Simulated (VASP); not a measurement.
# In2Se (Fm-3m) in VASP: further runs, part 2 of 2

VASP 6.6.1. Earlier steps stand in the parts before.

## (4) Single point, PBE

The input, INCAR:

```
PREC = Accurate ; ENCUT = 520
EDIFF = 1E-7 ; ISMEAR = -5
SIGMA = 0.1 ; LREAL = False
LASPH = True ; NELM = 60
ALGO = Normal ; ISIF = 2
LWAVE = False ; LCHARG = True
GGA = PE ; LELF = True
LVHAR = True ; NBANDS = 23
```

The input, KPOINTS:

```
Automatic mesh
0
Gamma
  5 5 5
```

The input, POSCAR:

```
In2Se
1.0
    0.0000000000      3.6806318489      3.6806318489
    3.6806318489      0.0000000000      3.6806318489
    3.6806318489      3.6806318489      0.0000000000
Se In
1 2
Direct
    0.0000000000      0.0000000000      0.0000000000
    0.2500000000      0.2500000000      0.2500000000
    0.7500000000      0.7500000000      0.7500000000
```

Potentials or basis: VASP PAW PBE potentials, release 64 (Se, In_d).

Started as:

```bash
$ cat potpaw_PBE.64/Se/POTCAR potpaw_PBE.64/In_d/POTCAR > POTCAR
$ mpirun -np 1 vasp_std > vasp.out
```

OUTCAR:

```text
PREC = Accurate
   ENCUT = 520
   EDIFF = 1E-7
   ISMEAR = -5
   LREAL = False
   LASPH = True
   NELM = 60
   ISIF = 2
   GGA = PE

 ion  position               nearest neighbor table
   1  0.000  0.000  0.000-   2 3.19   3 3.19   3 3.19   3 3.19   3 3.19   2 3.19   2 3.19   2 3.19

   2  0.250  0.250  0.250-   1 3.19   1 3.19   1 3.19   1 3.19   3 3.68   3 3.68   3 3.68   3 3.68
                             3 3.68   3 3.68
   3  0.750  0.750  0.750-   1 3.19   1 3.19   1 3.19   1 3.19   2 3.68   2 3.68   2 3.68   2 3.68
                             2 3.68   2 3.68

  LATTYP: Found a face centered cubic cell.
 ALAT       =     7.3612636978

  Lattice vectors:

 A1 = (   0.0000000000,   3.6806318489,   3.6806318489)
 A2 = (   3.6806318489,   0.0000000000,   3.6806318489)
 A3 = (   3.6806318489,   3.6806318489,   0.0000000000)

Analysis of symmetry for initial positions (statically):
=====================================================================
 Subroutine PRICEL returns:
 Original cell was already a primitive cell.

 Routine SETGRP: Setting up the symmetry group for a
 face centered cubic supercell.

 Subroutine GETGRP returns: Found 48 space group operations
 (whereof 48 operations were pure point group operations)
 out of a pool of 48 trial point group operations.

The static configuration has the point symmetry O_h .

Analysis of symmetry for dynamics (positions and initial velocities):
=====================================================================
 Subroutine PRICEL returns:
 Original cell was already a primitive cell.

 Routine SETGRP: Setting up the symmetry group for a
 face centered cubic supercell.

 Subroutine GETGRP returns: Found 48 space group operations
 (whereof 48 operations were pure point group operations)
 out of a pool of 48 trial point group operations.

The dynamic configuration has the point symmetry O_h .

 Subroutine INISYM returns: Found 48 space group operations
 (whereof 48 operations are pure point group operations),
 and found     1 'primitive' translations

----------------------------------------------------------------------------------------

                                     Primitive cell

  volume of cell :      99.7234

  direct lattice vectors                    reciprocal lattice vectors
     0.000000000  3.680631849  3.680631849    -0.135846241  0.135846241  0.135846241
     3.680631849  0.000000000  3.680631849     0.135846241 -0.135846241  0.135846241
     3.680631849  3.680631849  0.000000000     0.135846241  0.135846241 -0.135846241

  length of vectors
     5.205199479  5.205199479  5.205199479     0.235292591  0.235292591  0.235292591

  position of ions in fractional coordinates (direct lattice)
     0.000000000  0.000000000  0.000000000
     0.250000000  0.250000000  0.250000000
     0.750000000  0.750000000  0.750000000

  ion indices of the primitive-cell ions
   primitive index   ion index
                 1           1
                 2           2
                 3           3

----------------------------------------------------------------------------------------

 KPOINTS: Automatic mesh

Automatic generation of k-mesh.
 Grid dimensions read from file:
 generate k-points for:    5    5    5

 Generating k-lattice:

  Cartesian coordinates                     Fractional coordinates (reciprocal lattice)
    -0.027169248  0.027169248  0.027169248     0.200000000  0.000000000  0.000000000
     0.027169248 -0.027169248  0.027169248     0.000000000  0.200000000  0.000000000
     0.027169248  0.027169248 -0.027169248     0.000000000  0.000000000  0.200000000

  Length of vectors
     0.047058518  0.047058518  0.047058518

  Shift w.r.t. Gamma in fractional coordinates (k-lattice)
     0.000000000  0.000000000  0.000000000

 TETIRR: Found     24 inequivalent tetrahedra from      750

 Subroutine IBZKPT returns following result:
 ===========================================

 Found     10 irreducible k-points:

 Following reciprocal coordinates:
            Coordinates               Weight
  0.000000  0.000000  0.000000      1.000000
  0.200000  0.000000  0.000000      8.000000
  0.400000  0.000000  0.000000      8.000000
  0.200000  0.200000  0.000000      6.000000
  0.400000  0.200000  0.000000     24.000000
 -0.400000  0.200000  0.000000     24.000000
 -0.200000  0.200000  0.000000     12.000000
  0.400000  0.400000  0.000000      6.000000
 -0.400000  0.400000  0.000000     12.000000
 -0.400000  0.400000  0.200000     24.000000
   k-points           NKPTS =     10   k-points in BZ     NKDIM =     10   number of bands    NBANDS=     23
   number of dos      NEDOS =    301   number of ions     NIONS =      3
   total plane-waves  NPLWV =  64000
   dimension x,y,z NGX =    40 NGY =   40 NGZ =   40
   dimension x,y,z NGXF=    80 NGYF=   80 NGZF=   80
   ions per type =               1   2
   NGX,Y,Z   is equivalent  to a cutoff of  12.78, 12.78, 12.78 a.u.
   NGXF,Y,Z  is equivalent  to a cutoff of  25.55, 25.55, 25.55 a.u.
 SYSTEM =  unknown system
   PREC   = accura    normal or accurate (medium, high low for compatibility)
   ISTART =      0    job   : 0-new  1-cont  2-samecut
   ICHARG =      2    charge: 1-file 2-atom 10-const
   ISPIN  =      1    spin polarized calculation?
   LNONCOLLINEAR =      F non collinear calculations
   LSORBIT =      F    spin-orbit coupling
   LASPH  =      T    aspherical Exc in radial PAW
   ENCUT  =  520.0 eV  38.22 Ry    6.18 a.u.   9.68  9.68  9.68*2*pi/ulx,y,z
   NELM   =     60;   NELMIN=  2; NELMDL= -5     # of ELM steps
   EDIFF  = 0.1E-06   stopping-criterion for ELM
   LREAL  =      F    real-space projection
   EDIFFG = 0.1E-05   stopping-criterion for IOM
   NSW    =      0    number of steps for IOM
   IBRION =     -1    ionic relax: 0-MD 1-quasi-New 2-CG
   NFREE  =      0    steps in history (QN), initial steepest desc. (CG)
   ISIF   =      2    stress and relaxation
   ISYM   =      2    0-nonsym 1-usesym 2-fastsym
   POTIM  = 0.5000    time-step for ionic-motion
   TEBEG  =    0.0;   TEEND  =   0.0 temperature during run
   PSTRESS=    0.0 pullay stress
   NELECT =      32.0000    total number of electrons
   NUPDOWN=      -1.0000    fix difference up-down
   EMIN   =  10.00;   EMAX   =-10.00  energy-range for DOS
   EFERMI =   0.00;   METHOD = LEGACY
   ISMEAR =    -5;   SIGMA  =   0.10  broadening in eV -4-tet -1-fermi 0-gaus
   EFERMI_NEDOS =   21; number of points for ismear=-14 and -15
   IALGO  =     38    algorithm
   IMIX   =      4    mixing-type and parameters
     AMIX     =   0.40;   BMIX     =  1.00
     AMIX_MAG =   1.60;   BMIX_MAG =  1.00
  volume/ion in A,a.u.               =      33.24       224.32
  Fermi-wavevector in a.u.,A,eV,Ry     =   1.120794  2.117993 17.091354  1.256179
  Thomas-Fermi vector in A             =   2.257443
   LORBIT       =      0    0 simple, 1 ext, 2 COOP (PROOUT), +10 PAW based schemes
   GGA     = PE    functional components
   LHFCALC =     F    Hartree Fock is set to
   AEXX    =    0.0000 exact exchange contribution
   IVDW    =     0    specifies the selected vdW correction
   LEPSILON=     F    determine dielectric tensor
   LRPA    =     F    only Hartree local field effects (RPA)
 non-spin polarized calculation
 Fermi weights with tetrahedron method with Bloechl corrections
  energy-cutoff  :      520.00
  volume of cell :       99.72
 maximum number of plane-waves:      2733
   NGX = 19   NGY = 19   NGZ = 19

 number of electron      32.0000015 magnetization

 Free energy of the ion-electron system (eV)
  ---------------------------------------------------
  ext. energy  EPLUGINS =         0.00000000
  ---------------------------------------------------
  free energy    TOTEN  =        -9.00496477 eV

  energy without entropy =       -9.00496477  energy(sigma->0) =       -9.00496477

 E-fermi :   4.1667     XC(G=0):  -8.6410

 val. band max:        4.1505082804   @ k =   0.4000   0.0000   0.0000
 cond. band min:       4.4285465533   @ k =  -0.4000   0.4000   0.0000
 fundamental gap:      0.2780382728
 Fermi energy:         4.1667345554

 k-point     1 :       0.0000    0.0000    0.0000
  band No.  band energies     occupation
      1     -10.3921      2.00000
      2     -10.3921      2.00000
      3     -10.3429      2.00000
      4     -10.3429      2.00000
      5     -10.3429      2.00000
      6     -10.2393      2.00000
[... 249 lines left out ...]
     22       9.9910      0.00000
     23      11.2317      0.00000

------------------------ aborting loop because EDIFF is reached ----------------------------------------

  FORCE on cell =-STRESS in cart. coord.  units (eV):
  Direction    XX          YY          ZZ          XY          YZ          ZX
  --------------------------------------------------------------------------------------
  -------------------------------------------------------------------------------------
  Total       -0.0188818     -0.0188818     -0.0188818      0.0000000     -0.0000000      0.0000000
  in kB       -0.3033590     -0.3033590     -0.3033590      0.0000000     -0.0000000      0.0000000
  external PRESSURE =      -0.3033590 kB  Pullay stress =       0.0000000 kB

 VOLUME and BASIS-vectors are now :
 -----------------------------------------------------------------------------
  energy-cutoff  :      520.00
  volume of cell :       99.72
      direct lattice vectors                 reciprocal lattice vectors
     0.000000000  3.680631849  3.680631849    -0.135846241  0.135846241  0.135846241
     3.680631849  0.000000000  3.680631849     0.135846241 -0.135846241  0.135846241
     3.680631849  3.680631849  0.000000000     0.135846241  0.135846241 -0.135846241

 POSITION                                       TOTAL-FORCE (eV/Angst)
 -----------------------------------------------------------------------------------
      0.00000      0.00000      0.00000        -0.000000      0.000000     -0.000000
      1.84032      1.84032      1.84032         0.000000      0.000000      0.000000
      5.52095      5.52095      5.52095        -0.000000     -0.000000     -0.000000
 -----------------------------------------------------------------------------------
    total drift:                                0.000000     -0.000000      0.000000

  FREE ENERGIE OF THE ION-ELECTRON SYSTEM (eV)
  ---------------------------------------------------
  free  energy   TOTEN  =        -9.0049647726 eV

  energy  without entropy=       -9.0049647726  energy(sigma->0) =       -9.00496477
```

It took 34 s on 1 thread of Intel Xeon Platinum 8259CL at 2.50GHz (Skylake/Cascade Lake), shared host; peak memory 0.24 GiB.

Results:

* Free energy: -9.0050 eV
* Pressure: 0.0 GPa
* Band gap on the k mesh: 0.28 eV, indirect (least direct gap 0.40 eV)

Levels at points of the mesh, in eV from the valence-band top:
| k point | band 14 | band 15 | band 16 | band 17 | band 18 | band 19 |
| --- | --- | --- | --- | --- | --- | --- |
| (0.00, 0.00, 0.00) | -2.43 | -2.43 | -1.59 | 0.63 | 0.63 | 0.63 |

Caveat: spin-orbit coupling is left out, which moves the levels of the heavy elements; an odd mesh through Γ misses points on the zone boundary, where band edges often lie.

## (5) Relaxation of cell and atoms, PBE

This run uses another cell than the first one, of 28.46 Å³/atom, 0.856 times its volume.

The input, INCAR:

```
SYSTEM = In2Se
  PREC = Accurate
  ENCUT = 600
  EDIFF = 1E-7
  ISMEAR = -5
  SIGMA = 0.1
  LREAL = .FALSE.
  LASPH = .TRUE.
  NELM = 100
  ALGO = Normal
  ISIF = 3
  LWAVE = .FALSE.
  LCHARG = .FALSE.
  GGA = PE
  IBRION = 2
  NSW = 60
  EDIFFG = -0.01
```

The input, KPOINTS:

```
regular mesh
0
G
  5 5 5
  0 0 0
```

The input, POSCAR:

```
In2Se
1.0
    0.0000000000      3.4948010000      3.4948010000
    3.4948010000      0.0000000000      3.4948010000
    3.4948010000      3.4948010000      0.0000000000
Se In
1 2
Direct
    0.0000000000      0.0000000000      0.0000000000
    0.2500000000      0.2500000000      0.2500000000
    0.7500000000      0.7500000000      0.7500000000
```

Started as:

```bash
$ cat potpaw_PBE.64/Se/POTCAR potpaw_PBE.64/In_d/POTCAR > POTCAR
$ mpirun -np 1 vasp_std > vasp.out
```

Wall time 71 s (1 thread of Intel Xeon Platinum 8259CL at 2.50GHz (Skylake/Cascade Lake), shared host); peak memory 0.25 GiB.

Results (log left out):

```
Free energy                            : -9.0026 eV
Relaxed volume                         : 33.26 Å³/atom
Relaxed cell                           : a = 5.206 Å, b = 5.206 Å, c = 5.206 Å, α = 60.00°, β = 60.00°, γ = 60.00°
Space group after relaxing (to 0.05 Å) : Fm-3m (No. 225)
Energy gained by relaxing              : 71.2 meV/atom
Ionic steps                            : 3
Pressure after relaxing                : 0.0 GPa
Band gap on the k mesh                 : 0.28 eV, indirect (least direct gap 0.40 eV)
```

Step by step:
| step | energy change (eV) | largest force (eV/Å) | pressure (GPa) | volume (Å³) |
| --- | --- | --- | --- | --- |
| 1 | 0.0000 | 0.0000 | 5.57 | 85.37 |
| 2 | -0.2121 | 0.0000 | 0.37 | 98.19 |
| 3 | -0.2137 | 0.0000 | -0.04 | 99.77 |

Final structure:
```
CELL_PARAMETERS angstrom
0.00000 3.68123 3.68123
3.68123 0.00000 3.68123
3.68123 3.68123 0.00000
ATOMIC_POSITIONS crystal
Se 0.00000 0.00000 0.00000
In 0.25000 0.25000 0.25000
In 0.75000 0.75000 0.75000
```

Levels at points of the mesh, in eV from the valence-band top:
| k point | band 12 | band 13 | band 14 | band 15 | band 16 | band 17 | band 18 | band 19 | band 20 |
| --- | --- | --- | --- | --- | --- | --- | --- | --- | --- |
| (0.00, 0.00, 0.00) | -5.21 | -2.43 | -2.43 | -2.43 | -1.60 | 0.63 | 0.63 | 0.63 | 4.69 |

Caveat: the volume moved by over 15 % at a fixed basis, so the end points are rough; spin-orbit coupling is left out, which moves the levels of the heavy elements; an odd mesh through Γ misses points on the zone boundary, where band edges often lie.

## (6) The runs side by side

| task | cell | cutoff (eV) | smearing | gap on the mesh (eV) | pressure (GPa) | relaxed volume (Å³/atom) |
| --- | --- | --- | --- | --- | --- | --- |
| single point | Fm-3m, 33.24 Å³/atom | 520 | gaussian 0.0242 eV | 0.28 | 0.0 | - |
| relaxation of cell and atoms | relaxed | 600 | gaussian 0.0242 eV | 0.28 | 0.0 | 33.24 |
| single point | Fm-3m, 33.24 Å³/atom | 520 | tetrahedron | 0.28 | 0.0 | - |
| relaxation of cell and atoms | relaxed | 600 | tetrahedron | 0.28 | 0.0 | 33.26 |

Alike in all rows: level PBE; potentials or basis VASP PAW PBE potentials, release 64 (Se, In_d); no spin polarisation; k mesh 5 × 5 × 5.

Caveats: spin-orbit coupling is left out, which moves the levels of the heavy elements; an odd mesh through Γ misses points on the zone boundary, where band edges often lie; the volume moved by over 15 % at a fixed basis, so the end points are rough (some runs).

Absolute energies hang on the potentials; compare differences alone.
